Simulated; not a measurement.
Input

```yaml
crystal:
  lattice:
    - [-1.7216498537, 1.7216498537, 1.7216498537]
    - [1.7216498537, -1.7216498537, 1.7216498537]
    - [1.7216498537, 1.7216498537, -1.7216498537]
  atoms:
    - { symbol: Ag, position: [0.0, 0.0, 0.0] }
hamiltonian:
  xc: rpbe
  pseudopotentials:
    kind: paw
    paw:
      Ag: "pseudopotentials/Ag.paw"
basis:
  ecutwfc: 420
  fft_grid_basis: typed
kpoints:
  mp_grid: { grid: [15, 15, 15], shift: [0, 0, 0] }
magnetization:
  spin_polarized: false
scf:
  occupations: { method: fermi_dirac, width: 0.1 }
  lower_state_search: "off"
output:
  stress: true
  write_density: true
  write_potential: true
  elf: true
  volumetric_format: npy
```

Output

```
Engine: dft, x86_64-unknown-linux-gnu
Pseudopotentials: kind: paw
Pseudopotential: Ag, paw, valence charge 19, recommended cutoff 420 eV (normal) 
Functional definition: RPBE
  parameter kappa = 0.804
  parameter beta = 0.06672455060314922
  exchange = rpbe_x(kappa = kappa, mu = beta*pi^2/3)
  correlation = pbe_c(beta = beta)
Crystal: 1 atoms, lattice volume = 20.412 Å³
Basis set: ecut = 420 eV, 381 PW (Γ)
Bands: 14, of which v1, the nominal top of the filled ones, is band 10 counted from 1 (9 counted from 0)
Symmetry: 48 space group operations
Space group: Im-3m (ITA 229), of the structure as read, at distance tolerance 2.7e-5 Å
k-points: 120 of 3375
Non-local potential: Ag, projectors of the file, l = 0: 3, l = 1: 2, l = 2: 2, l = 3: 1
PAW form: soft (Blöchl's): semilocal exchange-correlation on the pseudo side does not see the compensation charge
PAW frozen core: Ag, regenerated for the run's functional, and the local potential with it (the file was generated under x = pbe(κ = 0.804, μ = 0.2195149727645171), c = pbe(β = 0.06672455060314922))
PAW one-centre angular grid: Ag, 590 points (default); XC on 64 Gauss nodes
Initial density: superposition of atomic densities (neutral atoms: chi_scale 0, normalization atom), corrected by the library's trained network
Initial wavefunctions: pseudopotential atomic-orbital guess
Functional: x = rpbe, c = pbe(β = 0.06672455060314922)
SCF iter   1: F=—  HF=-7598.498181 eV  |F-HF|=—  |Δ(HF+E_count)|=         —  Δρ=4.68e-3  dr2=4.44e-3  ethr=1.77e-3  ⟨swp⟩=4.8  Hψ=8296  notcnv=0
SCF iter   2: F=—  HF=-7598.497222 eV  |F-HF|=—  |Δ(HF+E_count)|=   9.58e-4  Δρ=1.48e-3  dr2=3.74e-4  ethr=2.33e-5  ⟨swp⟩=1.6  Hψ=2937  notcnv=0
SCF iter   3: F=—  HF=-7598.497157 eV  |F-HF|=—  |Δ(HF+E_count)|=   6.56e-5  Δρ=6.37e-4  dr2=4.45e-5  ethr=1.97e-6  ⟨swp⟩=1.6  Hψ=2021  notcnv=0
SCF iter   4: F=—  HF=-7598.497145 eV  |F-HF|=—  |Δ(HF+E_count)|=   1.21e-5  Δρ=8.32e-5  dr2=6.43e-7  ethr=2.34e-7  ⟨swp⟩=2.4  Hψ=2799  notcnv=0
iter 5 did not close the SCF: its close was put off for the readings that it lacked (scf_convergence_deferred on its scf_iter line)
SCF iter   5: F=-7598.497145 eV  HF=-7598.497145 eV  |F-HF|=5.05e-9  |Δ(HF+E_count)|=   5.44e-7  Δρ=1.85e-5  dr2=6.71e-8  ethr=3.39e-9  ⟨swp⟩=2.6  Hψ=2815  notcnv=0
SCF iter   6: F=-7598.497145 eV  HF=-7598.497145 eV  |F-HF|=1.37e-9  |Δ(HF+E_count)|=   3.11e-8  Δρ=2.83e-6  dr2=9.06e-10  ethr=3.53e-10  ⟨swp⟩=4.6  Hψ=8196  notcnv=0
SCF 1 converged in 6 iterations: F = -7598.497145 eV  dr2 = 9.06e-10
SCF converged after 6 iterations
Free energy (F): -7598.497145 eV
Harris-Foulkes:  -7598.497145 eV  (|F-HF|=1.37e-9)
Internal energy: -7598.488155 eV  (E = F + TS)
E sigma→0 (E₀):  -7598.492650 eV
Entropy (-TS):   -0.008990 eV (-8.990 meV/atom)
Fermi energy:    13.864054 eV
--- Per-component energies (eV) ---
  E_band       = -293.596765
  E_kinetic    = 526.008923
  E_local      = -2470.954383  (includes V_loc(G=0)·N_el)
  E_nonlocal   = 79.684489
  E_hartree    = 1108.572075
  E_xc         = -184.134811
  E_vxc        = -233.371487  (∫ρ·V_xc dr)
  E_paw        = -3910.519752  (= ΣΔE_a)
  E_vpaw       = -412.109427  (= ΣTr[D̂ρ^β])
  E_aug_tail   = 0.000326  (compensation charges beyond the density's cutoff)
  E_ewald      = -2747.034388
  E_core_change = -0.110634  (= ΣΔE_core)
  E_smearing   = -0.008990  (= −TS)
  E_closure    = 0.000000  (closes the sum)
  Σ components = -7598.497145   (vs F -7598.497145, Δ=0.00e0)
--- Stress (GPa, compression-positive) ---
       -4.609676       0.000000      -0.000000
       -0.000000      -4.609676      -0.000000
       -0.000000      -0.000000      -4.609676
  P = ⅓ Tr σ = -4.6097 GPa (-46.097 kbar)
--- Band table (eV; the first three rows and the last of 120) ---
  k-point 0: bands = ["-77.7731", "-41.2142", "-41.2142", "-41.2142", "7.2834", "9.4598", "9.4598", "9.4598", "10.4428", "10.4428", "30.9417", "30.9417", "30.9417", "34.8849"]
  k-point 1: bands = ["-77.7728", "-41.2178", "-41.2156", "-41.2142", "7.4108", "9.4339", "9.4656", "9.5228", "10.4153", "10.4445", "30.4453", "30.8551", "30.9791", "33.6924"]
  k-point 2: bands = ["-77.7718", "-41.2279", "-41.2193", "-41.2140", "7.7719", "9.3615", "9.4913", "9.7051", "10.3535", "10.4503", "28.7758", "30.3136", "31.0786", "32.5639"]
  k-point 119: bands = ["-77.7591", "-41.2780", "-41.2776", "-41.2776", "8.4608", "8.4697", "10.9556", "10.9556", "10.9780", "19.6889", "20.3522", "20.3522", "24.5702", "25.7785"]
```

Run time: the RPBE equation of state behind this took 0.81 s on 2 threads of Intel Xeon 6975P-C (Granite Rapids). The host was shared, so the time is rough. The program was a development build.
